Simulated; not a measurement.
## Is this structure of KScRh₂ stable?

Atoms and cell were relaxed at zero pressure (22.8 % in volume from the start). The relaxed cell:

```
CELL_PARAMETERS angstrom
4.52923 0.00000 0.00000
-2.26462 3.92243 0.00000
-2.26462 1.30748 6.17427
ATOMIC_POSITIONS crystal
K 0.00000 0.00000 0.00000
Sc 0.50000 0.50000 0.50000
Rh 0.18252 0.81748 0.54757
Rh 0.81748 0.18252 0.45243
```

Space group R-3m (No. 166); conventional cell a = 4.529 Å, b = 4.529 Å, c = 18.523 Å, α = 90.00°, β = 90.00°, γ = 120.00°.

Computed with plane-wave PAW DFT: PBE, 420 eV cutoff, 7×7×7 Γ-centred mesh, fermi-dirac occupations of width 0.100 eV. Spin: none; no U, no spin-orbit coupling.

Where does it lie against the elements?

0.037 eV an atom at 0 K against the elements' lowest computed crystals and the free molecules of gases, with no empirical correction.

Does it lie on the convex hull?

Against the table of rival phases, relaxed alike, its height over the hull falls in the band over 100 meV an atom.

The start was: a known structure type with other elements put in, at an estimated volume. An invented cell need not be a known compound.

Caveats: differences under 20 meV an atom lie within the error of meshes and cutoff; no moments were allowed, so a magnetic state may lie lower; the relaxation keeps the start's symmetry, so a distorted cell may lie lower.

Time and hardware: the run behind this (4 atoms in its input) took 74 s on 2 threads of Arm Neoverse V2, with a peak memory of 0.48 GiB. Launch command: `dft run input.yaml --threads 2 --pin off --max-ram 2560MiB --backend cpu --events-out ev --progress --plain --runs-dir out`. The host was shared, and the program was a development build.
